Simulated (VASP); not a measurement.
**TlBr in VASP 6.6.1, single-point calculation**

INCAR

```
NBANDS = 17
NELM = 6
ISIF = 2
SIGMA = 0.01
GGA = PS
NSW = 0
IBRION = -1
ENCUT = 520
LREAL = .FALSE.
LWAVE = .FALSE.
LCHARG = .FALSE.
PREC = Accurate
EDIFF = 1E-7
LASPH = .TRUE.
ISMEAR = 0
```

KPOINTS

```
KPOINTS created by Atomic Simulation Environment
0
Gamma
6 6 6
0 0 0
```

POSCAR

```
Tl Br
 1.0000000000000000
    -0.0000000000000000    3.3407209143766226    3.3407209143766226
     3.3407209143766226   -0.0000000000000000    3.3407209143766226
     3.3407209143766226    3.3407209143766226   -0.0000000000000000
 Tl  Br
   1   1
Cartesian
 -0.0000000000000000 -0.0000000000000000 -0.0000000000000000
  3.3407209143766226  3.3407209143766226  3.3407209143766226
```

The recommended PBE PAW datasets give the neutral cell 20 valence electrons.

Command

```
mpirun -np 1 vasp_std
```

How does this run end, and what does it give?

It didn't converge.

OSZICAR

```
N       E                     dE             d eps       ncg     rms          rms(c)
DAV:   1     0.941641002262E+02    0.94164E+02   -0.94883E+03   560   0.100E+03
DAV:   2    -0.214153998334E+01   -0.96306E+02   -0.93830E+02   672   0.211E+02
DAV:   3    -0.619903010411E+01   -0.40575E+01   -0.40453E+01   612   0.375E+01
DAV:   4    -0.622818069658E+01   -0.29151E-01   -0.29148E-01   726   0.378E+00
DAV:   5    -0.622846102109E+01   -0.28032E-03   -0.28032E-03   683   0.352E-01    0.286E+00
DAV:   6    -0.603058118878E+01    0.19788E+00   -0.38328E-01   582   0.276E+00
   1 F= -.60305812E+01 E0= -.60305812E+01  d E =-.360776E-14
```

Standard output (part)

```
POSCAR found type information on POSCAR TlBr
 POSCAR found :  2 types and       2 ions
 LDA part: xc-table for (Slater+PW92), standard interpolation
 POSCAR, INCAR and KPOINTS ok, starting setup
 WAVECAR not read
 entering main loop
|     The electronic self-consistency was not achieved in the given           |
|     number of steps (NELM). The forces and other quantities evaluated       |
|     might not be reliable so examine the results carefully. If you find     |
|     spurious results, we suggest increasing NELM, if you were close to      |
|     convergence or switching to a different ALGO or adjusting the           |
|     density mixing parameters otherwise.                                    |
```

The fault: too few electronic steps.

The VASP run behind this (2 atoms in its input) lasted 12 s of wall time on one MPI rank of Intel Xeon Platinum 8488C. The host was shared, so the time is rough.
